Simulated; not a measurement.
All numbers below come from an electronic-structure code, DFT PBE, scalar-relativistic, plane waves, PAW. Several structures of Mg2ZnO3 were relaxed, and the powder pattern of one of them was computed from 10° to 70° in 2θ (λ = 1.5406 Å; lines under 1 % are left out).

Cu Kα1 powder pattern (kinematic, no thermal factors).
2θ (°) (relative intensity): 11.10 (44), 22.31 (10), 31.60 (12), 33.59 (100), 33.74 (29), 39.03 (26), 45.53 (2), 46.90 (9), 56.28 (30), 56.48 (32), 57.56 (4), 61.30 (3), 66.00 (1), 67.17 (12), 67.26 (20), 67.43 (11)

Task: Which structure gives it?
A.

```
Mg Zn O
1.0
    -1.51508    2.13860    4.53707
     1.51508   -2.13860    4.53707
     1.51508    2.13860   -4.53707
Mg Zn O
2 1 3
Direct
  0.33442 0.33442 0.00000
  0.66558 0.66558 0.00000
  0.00000 0.00000 0.00000
  0.17110 0.67110 0.50000
  0.82890 0.32890 0.50000
  0.50000 0.00000 0.50000
```

B.

```
Mg Zn O
1.0
     3.26636    0.00000    0.00000
    -1.63318    2.82875    0.00000
     0.00000    0.00000    7.96237
Mg Zn O
2 1 3
Cartesian
  0.0000 0.0000 0.0116
  1.6332 0.9429 2.6709
  0.0000 1.8858 5.2882
  1.6332 0.9429 0.6714
  0.0000 1.8858 3.2928
  0.0000 0.0000 5.9806
```

C.

```
Mg Zn O
1.0
     2.62342   -4.54074    0.00000
     2.62342    4.54074    0.00000
    -1.75408    0.00000    4.93434
Mg Zn O
4 2 6
Direct
  0.00000 0.00000 0.50000
  0.33174 0.66826 0.50000
  0.66826 0.33174 0.50000
  0.50000 0.50000 0.00000
  0.16622 0.83378 0.00000
  0.83378 0.16622 0.00000
  0.91404 0.58501 0.25606
  0.41498 0.08596 0.74394
  0.58501 0.91404 0.25606
  0.08596 0.41498 0.74394
  0.25592 0.25592 0.25437
  0.74408 0.74408 0.74563
```

Result: B. Its strongest line, at 2θ = 33.59°, has d = λ/(2 sin θ) = 2.666 Å and is the (1 0 1) reflection of the conventional P3m1 cell with a = 3.266 Å, c = 7.962 Å. The others have their strongest lines at 42.2° (A); 42.2° (C).

The cells needn't be stable.
